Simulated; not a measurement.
All numbers below come from DFT PBE, scalar-relativistic, plane waves, PAW. All cells share a 420 eV cutoff and Γ-centred k meshes spaced about 0.3 Å⁻¹ or finer (0.25 for metals, 2π included). No spin polarisation.

These are static total energies at zero pressure.

Compare these two cells of Ca3P2, each relaxed at this level.

A.

```
Ca P
1.0
     3.64181    2.10260    6.32988
    -3.64181    2.10260    6.32988
     0.00000   -4.20520    6.32988
Ca P
6 4
Direct
  0.04213 0.75000 0.45787
  0.75000 0.45787 0.04213
  0.45787 0.04213 0.75000
  0.54213 0.95787 0.25000
  0.25000 0.54213 0.95787
  0.95787 0.25000 0.54213
  0.35567 0.35567 0.35567
  0.14433 0.14433 0.14433
  0.64433 0.64433 0.64433
  0.85567 0.85567 0.85567
```

B.

```
Ca P
1.0
     8.44704    0.00000    0.00000
    -4.22352    7.31535    0.00000
     0.00000    0.00000    6.31093
Ca P
9 6
Direct
  0.01382 0.29959 0.23118
  0.70041 0.71424 0.23118
  0.28576 0.98618 0.23118
  0.70041 0.98618 0.76882
  0.28576 0.29959 0.76882
  0.01382 0.71424 0.76882
  0.66667 0.33333 0.00000
  0.33333 0.66667 0.50000
  0.66667 0.33333 0.50000
  0.37146 0.35643 0.25759
  0.64357 0.01503 0.25759
  0.98497 0.62854 0.25759
  0.64357 0.62854 0.74241
  0.98497 0.35643 0.74241
  0.37146 0.01503 0.74241
```

Question: Which would you expect to be lower, and how large is the difference?

Answer: A is lower, by 28 meV/atom. A has the anti-corundum type, space group R-3c (No. 167), 29.1 Å³/atom and a gap of 1.52 eV on its mesh; B has space group P312 (No. 149), 26.0 Å³/atom and a gap of 0.29 eV. Counting P atoms around Ca (those within 1.25 times the shortest such distance or 1.15 times the sum of covalent radii, 1.27 where that leaves under three; a slash parts the counts of unlike sites), A has Ca 4 and B has Ca 5/6. The lower one is the more open, so pressure narrows the difference. Both come from trial cells of a structure search, whose lowest cell (anti-La2O3 (A sesquioxide) type, P-3m1, 26.6 Å³/atom) lies 10 meV/atom below the lower of the two.

Kohn–Sham gaps at this level usually fall short of measured ones. Small gaps are read on the mesh alone, and bands can cross between its points. With atoms moved at random, A and B came back. Some candidate types were left out of the draw beforehand, so a known form may be missing.

Timing: 3 of the runs behind this (PBE cell relaxation; inputs of 5 to 15 atoms) took 13 s to 4.1 min of wall time each, on one thread of Intel Xeon 6975P-C (Granite Rapids). Launch command: `dft run input.yaml --threads 1 --pin off --max-ram 2560MiB --backend cpu --events-out ev --progress --plain --runs-dir out`. The hosts were shared with other jobs. The program was a development build.
